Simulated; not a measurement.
Two free-standing sheets computed with an electronic-structure code: ZnO (honeycomb monolayer, relaxed with r2SCAN, a = 3.241 Å); ZrO2 (2H monolayer, relaxed with r2SCAN, a = 3.131 Å). These are one-electron levels of isolated sheets against the vacuum level; interface dipoles and quasiparticle corrections are left out. Simulated, non-magnetic, generated structures, which need not be known phases.

| level | ZnO valence top (eV) | ZnO conduction bottom (eV) | ZrO2 valence top (eV) | ZrO2 conduction bottom (eV) |
| --- | --- | --- | --- | --- |
| PBE | -5.06 | -3.40 | -8.06 | -6.34 |
| r2SCAN | -5.20 | -3.15 | -8.48 | -6.35 |
| HSE06 | -6.00 | -2.69 | -9.30 | -6.14 |
| PBE0 | -6.40 | -2.36 | -9.70 | -5.79 |

**Question.** Work out the band offsets of the pair with HSE06.

**Answer.** Valence offset: -6.00 − (-9.30) = 3.30 eV, with ZnO on top. Conduction offset: |-2.69 − (-6.14)| = 3.45 eV, with ZrO2 lower.

**Question.** Which type of alignment is that, and where do carriers collect?

**Answer.** Type III: the conduction bottom of ZrO2 lies 0.14 eV below the valence top of ZnO, so charge would flow and shift the levels. The levels disagree: PBE type III, r2SCAN type III, HSE06 type III, PBE0 type II.

**Question.** What is the lattice mismatch?

**Answer.** (3.131 − 3.241)/3.241 = -3.4 %, so a stack forms a moiré pattern or strains both layers.

**Question.** Do the edges of ZnO straddle the water redox levels at pH 0, −4.44 and −5.67 eV?

**Answer.** The conduction bottom, -2.69 eV, lies 1.75 eV above H⁺/H₂, and the valence top, -6.00 eV, 0.33 eV below O₂/H₂O: yes, before overpotentials and solvation.

Where an edge lies off the special points, it is a point of the mesh or the k point where a search put PBE's edge or least direct gap, reused for the other functionals, whose own edges may lie a little apart; PBE's own value is read along its path and can be a few hundredths of an eV high.

The meshes of the hybrids are coarse, so their gaps aren't converged to the digits shown.

Cost: 12 timed runs behind this (inputs of 2 to 3 atoms) took 3.8 to 25 s of wall time each (median 7.8 s), on 2 threads of AMD EPYC 7R13 (Zen 3), plus one NVIDIA H100 GPU for 8 of the runs. Among them: PBE band structure (2 runs), 3.8 to 4.8 s each on 2 threads; PBE relaxation (2 runs), 6.8 to 7.7 s each on one NVIDIA H100 GPU, with 2 threads; r2SCAN relaxation (2 runs), 4.2 to 12 s each on one NVIDIA H100 GPU, with 2 threads; PBE0 single point (2 runs), 23 to 24 s each on one NVIDIA H100 GPU, with 2 threads. This isn't a like-for-like benchmark. The hosts were shared, and the program was a development build.
